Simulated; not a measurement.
MoAs2 (R-3m)

All numbers below come from DFT PBE+D3(BJ), scalar-relativistic, plane waves, PAW.

Cutoff 420 eV; k points 18×18×18 on the computed 3-atom cell (Γ-centred); Gaussian smearing, width 0.10 eV; no spin polarisation.

The structure is relaxed at this level of theory with its symmetry kept, and needn't be the ground state of this composition.

Space group R-3m (No. 166), trigonal, a = 3.117 Å, c = 19.296 Å. Around Mo lie 6 As at 2.56 Å and 6 Mo at 3.12 Å; around As lie 3 Mo at 2.56 Å.

- Volume per atom: 18.04 Å³
- Kohn–Sham band gap: none (metal)
- Density of states at the Fermi level: 1.4 states/eV per cell
- Orbital (Löwdin) character within 0.5 eV of the Fermi level: Mo 4d 55 %, As 4p 39 %
- Bader charge by site (e): Mo (1 in the cell) 0.52, As (2 in the cell) -0.26

The cell was found from a structure generator's guess, not taken from experiment. Löwdin shares on free-atom orbitals overweight diffuse shells.

Wall time of the runs with 3 atoms in the input, where recorded: PBE+D3(BJ) single point, 3.3 min; PBE+D3(BJ) cell relaxation, 7.4 min. They ran on one thread of Arm Neoverse N1. This isn't a like-for-like benchmark. The hosts were shared with other jobs. The program was a development build.
